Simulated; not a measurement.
An ordered 4-atom cell of AlGaAs2 on the zincblende lattice (R3m), relaxed with r2SCAN in a plane-wave code. Space group R3m (No. 160), trigonal; conventional cell a = 4.013 Å, c = 19.637 Å, 22.83 Å³ an atom. Around Al lie 4 As at 2.45–2.46 Å; around Ga lie 4 As at 2.46 Å; around As lie 3 Al at 2.45 Å and 1 Ga at 2.46 Å; around As lie 1 Al at 2.46 Å and 3 Ga at 2.46 Å.

The axes x, y and z are those of this cell:
```
CELL_PARAMETERS angstrom
2.00669 1.15856 6.54570
-2.00669 1.15856 6.54570
0.00000 -2.31713 6.54570
ATOMIC_POSITIONS crystal
Al 0.00033 0.00033 0.00033
Ga 0.49983 0.49983 0.49983
As 0.37473 0.37473 0.37473
As 0.87512 0.87512 0.87512
```

Unstrained: With PBE the gap is 0.881 eV and direct, at Γ. With r2SCAN the gap is 1.338 eV and direct, at Γ. Meshes: PBE 8×8×8, r2SCAN 8×8×8. Strains are changes of length per length. After each strain the atoms were relaxed again with r2SCAN in this cell and within any symmetry left, so distortions that break it or need a larger cell weren't tested; points keep the names that they have in the unstrained zone. Note: simulated data, non-magnetic, for a generated structure that need not be the stable one.

(1) Estimate what uniaxial -1.43 % along x, other directions held does to the gap.

## Answers

(1) PBE: the gap goes from 0.881 to 0.915 eV (+0.034 eV); with r2SCAN the top three valence levels at Γ, grouped 2+1 from the top over 16 meV, become 1+1+1 over 136 meV. r2SCAN: the gap goes from 1.338 to 1.378 eV (+0.041 eV). The r2SCAN energy rises by 2.1 meV an atom.

Spin-orbit coupling is left out.

The splittings at Γ are without spin-orbit coupling, which is tenths of an eV in such compounds, regroups them and changes the shifts of the gap.

Wall time of the runs with 4 atoms in the input: PBE single point, 9.8 s on 4 threads; PBE band structure, 14 s on 2 threads; r2SCAN single point (2 runs), 22 to 25 s each on 2 to 4 threads; r2SCAN relaxation, 48 s on 2 threads; PBE relaxation, 54 s on 2 threads. They ran on Arm Neoverse V1 (where recorded). The times give a sense of scale, and aren't a controlled comparison. Some hosts were shared with other jobs. The program was a development build.
